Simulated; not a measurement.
Consider a crystal of Hf₆F in space group R-3 (No. 148), with Hf on 18f; F on 3a. This trial cell of Hf₆F was written down by chemical analogy.

Method: DFT PBE, scalar-relativistic, plane waves, PAW. Cutoff 420 eV, Γ-centred mesh, Gaussian smearing, no spin polarisation.

Energies over the elements count from the elements' standard structures at the same level (F₂ as a molecule), with no fitted energy shifts.

Question: Predict the relaxed structure.

Answer:

Space group R-3:H (No. 148). a = 5.619 Å, b = 5.619 Å, c = 15.545 Å, α = 90.00°, β = 90.00°, γ = 120.00°
| atom | site | symmetry | x | y | z |
| --- | --- | --- | --- | --- | --- |
| Hf | 18f | 1 | 0.0120 | 0.6793 | 0.2451 |
| F | 3a | -3. | 0.0000 | 0.0000 | 0.0000 |

Around Hf lie 1 F at 2.38 Å and 12 Hf at 3.06–3.36 Å; F has 6 Hf at 2.38 Å. Another local minimum with the same sites may exist.

Question: And its energy and gap?

Answer: The energy over the elements is −0.48 eV/atom and the gap on the 6×6×6 mesh of the 7-atom cell is 0 eV (a metal).

The last run used Gaussian smearing of 0.10 eV. Spin–orbit coupling, which can matter for Hf, is left out. The cell is a metal run without spin; a magnetic state may lie lower. Symmetry constrained the relaxation, so the result can be a saddle point. Another cell of the same search, in P-31m, lies 15 meV/atom lower, so this cell isn't the stable form at this level.

Cost: 3 of the runs behind this (PBE cell relaxation; inputs of 7 atoms) needed 33 s to 2.4 min of wall time each, on one thread of Intel Xeon 6975P-C (Granite Rapids). Launch command: `dft run input.yaml --threads 1 --pin off --max-ram 2560MiB --backend cpu --events-out ev --progress --plain --runs-dir out`. The hosts were shared, so the times are rough. The program was a development build.
